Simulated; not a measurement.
Molecular dynamics on a 1×1×1 supercell (3 atoms) of Rb2Te (antifluorite), relaxed with r2SCAN. Forces come from PBE in a plane-wave code: a Langevin thermostat at fixed volume, 1300 K, steps of 3 fs. Spin polarisation is off, nuclei are classical, and the run is far too short for thermal averages.

```yaml
crystal:
  lattice:
    - [0.0, 4.2761695794, 4.2761695794]
    - [4.2761695794, 0.0, 4.2761695794]
    - [4.2761695794, 4.2761695794, 0.0]
  atoms:
    - { symbol: Te, position: [0.0, 0.0, 0.0] }
    - { symbol: Rb, position: [0.25, 0.25, 0.25] }
    - { symbol: Rb, position: [0.75, 0.75, 0.75] }
kpoints:
  mp_grid: { grid: [4, 4, 4] }
hamiltonian:
  xc: pbe
scf:
  occupations: { method: fermi_dirac, width: 0.112 }
md:
  ensemble: nvt_langevin
  temperature: 1300
  timestep: 3.0
  n_steps: 20
  initial_velocities: maxwell_boltzmann
  seed: 6464
```

Run as `dft run input.yaml --threads 4 --pin off --max-ram 3686MiB --backend cpu --events-out ev --progress --plain --runs-dir out`. It took 66 s on 4 threads of Arm Neoverse N1 (shared host); peak host memory 0.52 GiB.

```csv
step,t (fs),T (K),free energy F from step 0 (meV/atom),kinetic energy (meV/atom),largest force (eV/Å)
0,0,867,0.0,112.0,0.00
1,3,846,0.2,109.3,0.04
2,6,1203,0.9,155.5,0.09
3,9,1233,2.1,159.4,0.13
4,12,1200,3.8,155.1,0.17
5,15,1208,6.0,156.2,0.22
6,18,955,8.4,123.5,0.26
7,21,1028,11.1,132.9,0.29
8,24,1179,14.3,152.4,0.33
9,27,1071,17.8,138.5,0.37
10,30,1047,21.6,135.3,0.40
11,33,990,25.8,127.9,0.44
12,36,978,30.3,126.5,0.47
13,39,796,34.8,102.9,0.51
14,42,782,38.9,101.1,0.53
15,45,740,42.8,95.6,0.55
16,48,888,46.8,114.8,0.58
17,51,763,51.1,98.6,0.60
18,54,1017,55.8,131.5,0.63
19,57,1023,60.6,132.3,0.66
20,60,765,64.8,98.9,0.69
```

The temperature starts at 867 K, is lowest at step 15 (740 K, 45 fs) and ends at 765 K. The first value is 2/3 of the setting, since velocities are drawn without the motion of the centre of mass and T is counted over all atoms. By the last step the atoms have moved 0.26 Å in the root mean square, the drift of the whole cell taken out, 0.30 Å at most.

Positions (Å) and forces (eV/Å) at step 20:
```
Te  -0.143   0.007  -0.023     0.629  -0.128  -0.265
Rb   2.335   2.265   2.120    -0.275  -0.283   0.114
Rb   6.682   6.110   6.488    -0.353   0.412   0.151
```
